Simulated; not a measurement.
All numbers below come from DFT PBE, scalar-relativistic, plane waves, PAW. Settings: cutoff 420 eV, Γ-centred meshes spaced at most about 0.3 Å⁻¹, and about 0.25 Å⁻¹ or finer for metals (2π included), Gaussian smearing. No spin polarisation.

Temperature and zero-point effects are left out.

Two forms of Ge₈MoW₃ were relaxed alike.

A.

```cif
data_structure
_symmetry_space_group_name_H-M 'P4/mmm'
_symmetry_Int_Tables_number 123
_cell_length_a 4.7264
_cell_length_b 4.7264
_cell_length_c 8.2859
_cell_angle_alpha 90.000
_cell_angle_beta 90.000
_cell_angle_gamma 90.000
_cell_volume 185.10
loop_
_atom_site_label
_atom_site_type_symbol
_atom_site_symmetry_multiplicity
_atom_site_Wyckoff_symbol
_atom_site_fract_x
_atom_site_fract_y
_atom_site_fract_z
_atom_site_occupancy
Ge1 Ge 4 i 0.00000 0.50000 0.33809 1
Ge2 Ge 2 g 0.00000 0.00000 0.83761 1
Ge3 Ge 2 h 0.50000 0.50000 0.83717 1
Mo1 Mo 1 d 0.50000 0.50000 0.50000 1
W1 W 2 f 0.00000 0.50000 0.00000 1
W2 W 1 b 0.00000 0.00000 0.50000 1
```

B.

```cif
data_structure
_symmetry_space_group_name_H-M 'Cmmm'
_symmetry_Int_Tables_number 65
_cell_length_a 4.7262
_cell_length_b 8.2872
_cell_length_c 9.4508
_cell_angle_alpha 90.000
_cell_angle_beta 90.000
_cell_angle_gamma 90.000
_cell_volume 370.16
loop_
_atom_site_label
_atom_site_type_symbol
_atom_site_symmetry_multiplicity
_atom_site_Wyckoff_symbol
_atom_site_fract_x
_atom_site_fract_y
_atom_site_fract_z
_atom_site_occupancy
Ge1 Ge 8 n 0.50000 0.16219 0.74953 1
Ge2 Ge 4 j 0.00000 0.16223 0.50000 1
Ge3 Ge 4 i 0.00000 0.16257 0.00000 1
Mo1 Mo 2 c 0.50000 0.00000 0.50000 1
W1 W 4 k 0.00000 0.00000 0.74973 1
W2 W 2 b 0.50000 0.00000 0.00000 1
```

Question: Which arrangement of the elements on these sites is preferred, and by what margin?

Answer: They are level within the accuracy (under 1 meV/atom apart). The two share one framework of sites and differ in which element sits where. A has space group P4/mmm (No. 123), 15.4 Å³/atom and no gap on its mesh; B has space group Cmmm (No. 65), 15.4 Å³/atom and no gap. Counting Ge atoms around Mo and W (those within 1.25 times the shortest such distance or 1.15 times the sum of covalent radii, 1.27 where that leaves under three), A and B both have Mo 10, W 10. Both come from invented guesses.

For metals, differences of a few meV/atom aren't resolved. Spin–orbit coupling, which can matter for W, is left out. Cells relaxed within their symmetry can be saddle points.
